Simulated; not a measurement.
Cs$_{2}$NaYBr$_{6}$ in the program, settings compared

The command:

```bash
dft run input.yaml --threads 1 --pin off --max-ram 2560MiB --backend cpu --events-out ev --progress --plain --runs-dir out
```

Input:

```yaml
crystal:
  lattice:
    - [0.0, 5.617851, 5.617851]
    - [5.617851, 0.0, 5.617851]
    - [5.617851, 5.617851, 0.0]
  atoms:
    - { symbol: Cs, position: [0.25, 0.25, 0.25] }
    - { symbol: Cs, position: [0.75, 0.75, 0.75] }
    - { symbol: "Y", position: [0.0, 0.0, 0.0] }
    - { symbol: Br, position: [0.7561, 0.2439, 0.2439] }
    - { symbol: Br, position: [0.2439, 0.7561, 0.2439] }
    - { symbol: Br, position: [0.2439, 0.7561, 0.7561] }
    - { symbol: Br, position: [0.7561, 0.2439, 0.7561] }
    - { symbol: Br, position: [0.2439, 0.2439, 0.7561] }
    - { symbol: Br, position: [0.7561, 0.7561, 0.2439] }
    - { symbol: Na, position: [0.5, 0.5, 0.5] }
  symmetry: { tolerance: 0.0003 }
kpoints:
  mp_grid: { grid: [3, 3, 3], shift: [0, 0, 0] }
magnetization:
  spin_polarized: false
scf:
  occupations: { method: cold, width: 0.0391 }
hamiltonian:
  pseudopotentials: { kind: paw }
  xc: pbesol
basis:
  ecutwfc: 420
output:
  forces: true
  stress: true
  eigenvalues: true
  write_density: true
  write_potential: true
  elf: true
  volumetric_format: npy
```

Origin of the cell: a known structure type with other elements, at an estimated volume, so it need not be a known compound.

Output of this run (shortened):

```
Pseudopotentials: kind: paw
Pseudopotential: Cs, paw, valence charge 9, recommended cutoff 420 eV (normal), Cs.paw
Pseudopotential: Y, paw, valence charge 11, recommended cutoff 420 eV (normal), Y.paw
Pseudopotential: Br, paw, valence charge 7, recommended cutoff 420 eV (normal), Br.paw
Pseudopotential: Na, paw, valence charge 9, recommended cutoff 420 eV (normal), Na.paw
Functional definition: PBEsol
  exchange = pbesol_x
  correlation = pbesol_c
Crystal: 10 atoms, lattice volume = 354.602 Å³
Basis set: ecut = 420 eV, 6879 PW (Γ), exchange–correlation on 108×108×108 points (8 copies of the dense FFT grid, shifted against one another)
Bands: 50, of which v1, the nominal top of the filled ones, is band 40 counted from 1 (39 counted from 0)
Symmetry: 48 space group operations
Space group: Fm-3m (ITA 225), of the structure as read, at distance tolerance 2.1e-3 Å
k-points: 4 of 27
[… 12 lines left out …]
Initial density: superposition of atomic densities (neutral atoms: chi_scale 0, normalization atom), corrected by the library's trained network
Functional: x = pbesol(κ = 0.804, μ = 0.123457), c = pbesol(β = 0.046)
SCF iter   1: F=—  HF=-32879.784507 eV  Δρ=1.82e-3  dr2=1.72e-2  defer=1
SCF iter   2: F=—  HF=-32879.783711 eV  S|Δr|=    0.00e0  Δρ=8.99e-4  dr2=3.69e-3  defer=13
SCF iter   3: F=—  HF=-32879.783835 eV  S|Δr|=    0.00e0  Δρ=2.24e-4  dr2=1.69e-4  defer=13
SCF iter   4: F=—  HF=-32879.783953 eV  S|Δr|=    0.00e0  Δρ=6.20e-5  dr2=2.70e-5  defer=13
SCF iter   5: F=—  HF=-32879.783912 eV  S|Δr|=    0.00e0  Δρ=1.72e-5  dr2=1.23e-6  defer=13
SCF iter   6: F=—  HF=-32879.783915 eV  S|Δr|=    0.00e0  Δρ=4.60e-6  dr2=1.12e-7  defer=13
SCF iter   7: F=-32879.783915 eV  HF=-32879.783915 eV  S|Δr|=    0.00e0  Δρ=8.98e-7  dr2=6.07e-9
SCF 1 converged in 7 iterations: F = -32879.783915 eV  dr2 = 6.07e-9
SCF converged after 7 iterations
Stability not checked: this state was not tested for a lower state beside it, because cold or Methfessel-Paxton smearing, or corrected tetrahedra, fill the levels in a way that the test cannot read (fill_not_monotonic; […]
Free energy (F): -32879.783915 eV
Harris-Foulkes:  -32879.783915 eV  (|F-HF|=4.14e-9)
Internal energy: -32879.783915 eV  (E = F + TS)
E sigma→0 (E₀):  -32879.783915 eV
Fermi energy:    4.519840 eV
--- Per-component energies (eV) ---
  E_band       = -599.094156
  E_kinetic    = 1514.934055
  E_local      = -4280.170468  (includes V_loc(G=0)·N_el)
  E_nonlocal   = 653.162110
  E_hartree    = 1424.165017
  E_xc         = -2129.228339
  E_vxc        = -1128.793129  (∫ρ·V_xc dr)
  E_paw        = -26210.562591  (= ΣΔE_a)
  E_vpaw       = -206.557868  (= ΣTr[D̂ρ^β])
  E_aug_tail   = -0.000030  (compensation charges beyond the density's cutoff)
  E_ewald      = -3853.129077
  E_core_change = 1.045409  (= ΣΔE_core)
  E_smearing   = -0.000000  (= −TS)
  Σ components = -32879.783915   (vs F -32879.783915, Δ=0.00e0)
--- Forces (eV/Å), atoms counted from 1 ---
  atom   1  Cs     0.000000    -0.000000     0.000000
[… 4 lines left out …]
  atom   6  Br    -0.126695     0.000000     0.000000
  atom   7  Br    -0.000000    -0.126695     0.000000
  atom   8  Br     0.000000    -0.000000     0.126695
  atom   9  Br     0.000000     0.000000    -0.126695
  atom  10  Na     0.000000    -0.000000     0.000000
  max |Σ_I F_I| component: 8.33e-17 eV/Å
--- Stress (GPa, compression-positive) ---
        0.120276       0.000000      -0.000000
        0.000000       0.120276      -0.000000
       -0.000000      -0.000000       0.120276
  P = ⅓ Tr σ = 0.1203 GPa (1.203 kbar)
```

The same input was run again with these changes:

1. `scf.lower_state_search` default → "off"; `hamiltonian.hubbard` default → { sites: [{ species: "Y", l: d, u_eff: 5.0 }], double_counting: fll }; `kpoints.mp_grid.grid` [3, 3, 3] → [4, 4, 4]
2. `scf.occupations.method` cold → methfessel_paxton; `scf.occupations.width` 0.0391 → 0.15; `kpoints.mp_grid.grid` [3, 3, 3] → [4, 4, 4]
3. `hamiltonian.pseudopotentials` { kind: paw } → { kind: nc }; `hamiltonian.xc` pbesol → revpbe
4. `scf.lower_state_search` default → "off"

| run | end | SCF iterations | P (GPa) | max force component (eV/Å) | moment (μB) | ΔE(σ→0) (meV/atom) |
| --- | --- | --- | --- | --- | --- | --- |
| base | converged | 7 | 0.12 | 0.127 | – | 0 |
| 1 | converged | 9 | 1.26 | 0.556 | – | – |
| 2 | converged | 7 | 0.12 | 0.127 | – | -0.14 |
| 3 | converged | 9 | 2.77 | 0.245 | – | – |
| 4 | converged | 7 | 0.12 | 0.127 | – | 0.00 |

Energies are compared only where functional, datasets, charge and starting cell are the same.

Run 3: forces of this functional can be a tenth off on datasets made under PBE; the cutoff lies below the datasets' advice.

The base run ran for 4.7 s on 1 thread of Intel(R) Xeon(R) 6975P-C (Granite Rapids), with other jobs on the host, peak memory 0.61 GiB, from the program's own first density.
